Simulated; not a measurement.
## From the elastic tensor of MoW to moduli and sound speeds

All numbers below come from an electronic-structure code, DFT PBE, scalar-relativistic, plane waves, PAW. Settings: 420 eV plane-wave cutoff, Γ-centred 20×20×20 mesh, Fermi-Dirac smearing of 0.15 eV. No spin polarisation.

Space group Pm-3m (No. 221), cubic, a = 3.172 Å. Mo is surrounded by 8 W at 2.75 Å and 6 Mo at 3.17 Å; around W lie 8 Mo at 2.75 Å and 6 W at 3.17 Å.

The cell was found from a structure generator's guess, not taken from experiment. In a metal, frequencies and elastic constants depend on the k mesh and the smearing, soft modes and shear constants most. Spin–orbit coupling is left out, which matters for heavy elements.

Relaxed-ion constants (GPa, on the Cartesian axes of the calculation):
```
487.8 177.6 177.6   0.0   0.0   0.0
177.6 487.8 177.6   0.0   0.0   0.0
177.6 177.6 487.8   0.0   0.0   0.0
  0.0   0.0   0.0 120.3   0.0   0.0
  0.0   0.0   0.0   0.0 120.3   0.0
  0.0   0.0   0.0   0.0   0.0 120.3
```

Density 14.557 g/cm³; 2 atoms in 31.91 Å³.

With S = C⁻¹: B_V = (C11+C22+C33+2(C12+C13+C23))/9, G_V = (C11+C22+C33−C12−C13−C23+3(C44+C55+C66))/15, 1/B_R = S11+S22+S33+2(S12+S13+S23), 15/G_R = 4(S11+S22+S33−S12−S13−S23)+3(S44+S55+S66); Hill is their mean. Then v_l = √((B+4G/3)/ρ), v_t = √(G/ρ), v_m = [(2/v_t³+1/v_l³)/3]^(−1/3) and Θ = (ħ/k_B)·v_m·(6π²n/V)^(1/3) for n atoms in the volume V; E = 9BG/(3B+G), ν = (3B−2G)/(2(3B+G)) and A^U = 5G_V/G_R + B_V/B_R − 6.

```
Bulk modulus, Voigt / Reuss / Hill          : 281.0 / 281.0 / 281.0 GPa
Shear modulus, Voigt / Reuss / Hill         : 134.3 / 132.2 / 133.2 GPa
Young's modulus                             : 345 GPa
Poisson ratio                               : 0.295
Pugh ratio B/G                              : 2.11 (over 1.75, the rule of thumb for ductile)
Universal anisotropy index                  : 0.08
Longitudinal and transverse sound speeds    : 5613 and 3025 m/s
Debye temperature from the mean sound speed : 399 K
```

Cost: the PBE elastic-constant run behind this (2 atoms in its input) needed 1.8 min of wall time on one thread of Intel Xeon 6975P-C (Granite Rapids), with a peak memory of 0.94 GiB. The command was `dft run input.yaml --threads 1 --pin off --max-ram 2560MiB --backend cpu --events-out ev --progress --plain --runs-dir out`. The host was shared with other jobs. The program was a development build.
